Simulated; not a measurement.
The calculation used an electronic-structure code, DFT PBE, scalar-relativistic, plane waves, PAW. Settings: cutoff 420 eV, Γ-centred meshes spaced at most about 0.3 Å⁻¹ (2π included), Gaussian smearing. No spin polarisation.

These are static total energies at zero pressure.

Question: Which of these relaxed structures of Na3LaO3 is the lowest in energy?
A.

```cif
data_structure
_symmetry_space_group_name_H-M 'Imm2'
_symmetry_Int_Tables_number 44
_cell_length_a 4.4061
_cell_length_b 4.9062
_cell_length_c 11.3045
_cell_angle_alpha 90.000
_cell_angle_beta 90.000
_cell_angle_gamma 90.000
_cell_volume 244.37
loop_
_atom_site_label
_atom_site_type_symbol
_atom_site_symmetry_multiplicity
_atom_site_Wyckoff_symbol
_atom_site_fract_x
_atom_site_fract_y
_atom_site_fract_z
_atom_site_occupancy
Na1 Na 2 b 0.00000 0.50000 0.18011 1
Na2 Na 2 b 0.50000 0.00000 0.12383 1
Na3 Na 2 a 0.50000 0.50000 0.46988 1
La1 La 2 a 0.00000 0.00000 0.39025 1
O1 O 2 b 0.00000 0.50000 0.40734 1
O2 O 2 b 0.50000 0.00000 0.47318 1
O3 O 2 a 0.00000 0.00000 0.18884 1
```

B.

```cif
data_structure
_symmetry_space_group_name_H-M 'P1'
_symmetry_Int_Tables_number 1
_cell_length_a 4.1756
_cell_length_b 5.6373
_cell_length_c 6.4126
_cell_angle_alpha 111.499
_cell_angle_beta 105.658
_cell_angle_gamma 96.416
_cell_volume 131.44
loop_
_atom_site_label
_atom_site_type_symbol
_atom_site_symmetry_multiplicity
_atom_site_Wyckoff_symbol
_atom_site_fract_x
_atom_site_fract_y
_atom_site_fract_z
_atom_site_occupancy
Na1 Na 1 a 0.89457 0.47616 0.16694 1
Na2 Na 1 a 0.19291 0.24180 0.82994 1
Na3 Na 1 a 0.66863 0.01999 0.22978 1
La1 La 1 a 0.57570 0.64356 0.60616 1
O1 O 1 a 0.02523 0.42246 0.54745 1
O2 O 1 a 0.45227 0.64368 0.24367 1
O3 O 1 a 0.68488 0.05815 0.87605 1
```

Answer: A. The other, B, lies 52 meV/atom higher. Forms: A Imm2; B P1. Counting O atoms around La and Na (those within 1.25 times the shortest such distance or 1.15 times the sum of covalent radii; a plus sign parts nearer from farther groups; a slash parts the counts of unlike sites): A has Na 3/4/5, La 5; B has Na 3/3+1/4, La 4. Origin: A, invented, then shaken at random and relaxed again; B, invented. The lowest form computed isn't among them: it has space group Pm-3m (No. 221), 16.8 Å³/atom and lies 36 meV/atom below the best shown.

Cells relaxed within their symmetry can be saddle points. Some candidate types were left out of the draw beforehand, so a known form may be missing.
